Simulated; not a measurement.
All numbers below come from an electronic-structure code, DFT PBE, scalar-relativistic, plane waves, PAW. All cells share a 420 eV cutoff and Γ-centred k meshes spaced at most about 0.3 Å⁻¹ (about 0.25 or finer for metals, 2π included). No spin polarisation.

Temperature and zero-point effects are left out.

Two relaxed structures of Ge₂As:

A.

```yaml
crystal:
  lattice:
    - [1.88580, 1.08876, 9.97316]
    - [-1.88580, 1.08876, 9.97316]
    - [0.00000, -2.17753, 9.97316]
  atoms:
    - { symbol: Ge, position: [0.36323, 0.36323, 0.36323] }
    - { symbol: Ge, position: [0.19722, 0.19722, 0.19722] }
    - { symbol: Ge, position: [0.63677, 0.63677, 0.63677] }
    - { symbol: Ge, position: [0.80278, 0.80278, 0.80278] }
    - { symbol: As, position: [0.92018, 0.92018, 0.92018] }
    - { symbol: As, position: [0.07982, 0.07982, 0.07982] }
```

B.

```yaml
crystal:
  lattice:
    - [1.96051, 1.13190, 11.45475]
    - [-1.96051, 1.13190, 11.45475]
    - [0.00000, -2.26380, 11.45475]
  atoms:
    - { symbol: Ge, position: [0.32058, 0.32058, 0.32058] }
    - { symbol: Ge, position: [0.67942, 0.67942, 0.67942] }
    - { symbol: Ge, position: [0.24832, 0.24832, 0.24832] }
    - { symbol: Ge, position: [0.75169, 0.75169, 0.75169] }
    - { symbol: As, position: [0.88274, 0.88274, 0.88274] }
    - { symbol: As, position: [0.11726, 0.11726, 0.11726] }
```

Question: Which would you expect to be lower, and how large is the difference?

Answer: B is lower, by 173 meV/atom. A has space group R-3m (No. 166), 20.5 Å³/atom and no gap on its mesh; B has space group R-3m (No. 166), 25.4 Å³/atom and a gap of 0.03 eV. Counting As atoms around Ge (those within 1.25 times the shortest such distance or 1.15 times the sum of covalent radii; a plus sign parts nearer from farther groups; the shortest distance is added where it is long for a bond; a slash parts the counts of unlike sites), A has Ge 3 and B has Ge 3/3+3 from 4.2 Å. B holds Ge–Ge nets (shortest 2.43 Å); in A the shortest Ge–Ge distance is 2.82 Å, near bonding range too. In A, Ge on its first site has 3 As at 2.64 Å and 3 Ge at 2.82 Å; Ge on its second site is surrounded by 3 As at 2.75 Å and 3 Ge at 2.84 Å; As is surrounded by 6 Ge at 2.64–2.75 Å. In B, Ge on its first site is surrounded by 4 Ge at 2.43–2.48 Å; around Ge on its second site lie 1 Ge at 2.48 Å and 3 As at 2.52 Å; As has 3 Ge at 2.52 Å. Both come from invented guesses.

Weakly bound directions are ill-defined at this level, which has no dispersion term (R-3m at 25.4 Å³/atom), and this can change margins and order among such cells. Cells relaxed within their symmetry can be saddle points.
